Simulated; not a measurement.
**Calculated coordination and 49Ti quadrupole coupling for Ti₃O₅**

Cell: a diffraction structure from the COD, its atoms then relaxed with PBE in this cell.

```cif
data_Ti3O5
_symmetry_space_group_name_H-M 'C2/c'
_symmetry_Int_Tables_number 15
_cell_length_a 10.1150
_cell_length_b 5.0739
_cell_length_c 7.1817
_cell_angle_alpha 90.000
_cell_angle_beta 112.032
_cell_angle_gamma 90.000
loop_
_atom_site_label
_atom_site_type_symbol
_atom_site_symmetry_multiplicity
_atom_site_Wyckoff_symbol
_atom_site_fract_x
_atom_site_fract_y
_atom_site_fract_z
Ti1 Ti 8 f 0.8720 0.0111 0.2820
Ti5 Ti 4 b 0.5000 0.0000 0.0000
O7 O 8 f 0.6900 0.1630 0.1535
O11 O 8 f 0.5821 0.6586 0.9421
O15 O 4 e 0.5000 0.1881 0.7500
```

One atom of each set is listed; the run and its k-mesh use a cell of 16 atoms with edges of 5.66, 5.66, 7.18 Å.

All values are calculated (DFT, r2SCAN, plane waves and PAW (field gradients read without the response of the frozen cores, which leaves them typically 4 to 6 % off), scalar-relativistic, 500 eV cutoff, Γ-centred 8×8×5 k-points, Fermi–Dirac smearing 0.05 eV), not measured.

Q(49Ti) = 247.0 mb.

Q: Order the Ti environments from the weakest to the strongest quadrupole coupling.
A. Ti1: 6 O at 1.89–2.18 Å
B. Ti5: 6 O at 2.00–2.03 Å

A: B (9.32 MHz, η = 0.87), A (14.8 MHz, η = 0.76).

The run finds no gap above 0.1 eV (a metal, or nearly one), so the gradients can move by 10 % or more with the k-mesh. Semilocal functionals can leave a metal where correlation in the d or f shell opens a gap in the real compound, and that would change the values at and beside Ti.

Run time: the run behind this (16 atoms in its input) took 2.7 min on one thread of Intel Xeon Platinum 8375C (Ice Lake), with a peak memory of 1.6 GiB. The command was `dft run input.yaml --threads 1 --pin off --max-ram 3072MiB --backend cpu --events-out ev --progress --plain --runs-dir out`. The host was shared with other jobs. The program was a development build.
